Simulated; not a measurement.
**BeBr₂ (fluorite) under strain**

BeBr₂ built on the fluorite prototype, relaxed with r2SCAN. It is cubic, Fm-3m (No. 225); a = 6.477 Å in the conventional setting, 22.64 Å³ an atom. Be is surrounded by 8 Br at 2.80 Å; Br is surrounded by 4 Be at 2.80 Å.

The axes x, y and z are those of this cell:
```
Be Br
1.0
     0.00000    3.23828    3.23828
     3.23828    0.00000    3.23828
     3.23828    3.23828    0.00000
Be Br
1 2
Direct
  0.00000 0.00000 0.00000
  0.25000 0.25000 0.25000
  0.75000 0.75000 0.75000
```

Unstrained: r2SCAN gives an indirect gap of 0.814 eV, from X to Γ; the least direct gap is 1.354 eV at X. With HSE06 the valence top lies at X and the conduction bottom at Γ, 1.079 eV higher; the smallest vertical gap, at X, is 1.790 eV. Meshes: r2SCAN 8×8×8, HSE06 6×6×6. Strains are changes of length per length. After each strain the atoms were relaxed again with r2SCAN within the symmetry that the strain leaves, so tilts or polar shifts that break it weren't tested; points keep the names that they have in the unstrained zone. One strained cell lies below the unstrained one, which is therefore a saddle: all changes count from an unstable reference. No spin polarisation and no zero-point or thermal motion; the cell was built from a prototype and may be hypothetical.

Changes of the least gap in eV (an overlap counts as a negative gap):

| strain | volume change (%) | space group | r2SCAN | HSE06 | energy rise, r2SCAN (meV/atom) |
| --- | --- | --- | --- | --- | --- |
| isotropic +1.6 % on every length | +4.9 | Fm-3m | -0.114 | -0.114 | 7.9 |
| uniaxial +2.95 % along [111] | +3.0 | R-3m | -0.039 | -0.039 | -2.6 |

Isotropic +1.6 % on every length. HSE06: the gap goes from 1.079 to 0.965 eV (-0.114 eV). Stress change with r2SCAN, compression positive: xx -2.18, yy -2.18, zz -2.18 GPa. For HSE06, dE_g/d ln V = -2.4 eV over this step.

Uniaxial +2.95 % along [111], other directions held. HSE06: the gap goes from 1.079 to 1.040 eV (-0.039 eV). Stress change with r2SCAN, compression positive: xx -1.37, yy -1.37, zz -1.37, xy +1.28, xz +1.28, yz +1.28 GPa.

Spin-orbit coupling is left out.

Wall time of the runs with 3 atoms in the input: r2SCAN single point (3 runs), 2.4 to 5.3 s each; HSE06 single point (3 runs), 40 s to 1.7 min each. They ran on 2 to 4 threads of Arm Neoverse N1 (where recorded). Launch command of the longest: `dft run input.yaml --threads 2 --pin off --max-ram 2211MiB --backend cpu --events-out ev --progress --plain --runs-dir out`. This isn't a like-for-like benchmark. Some hosts were shared, so the times are rough. The program was a development build.
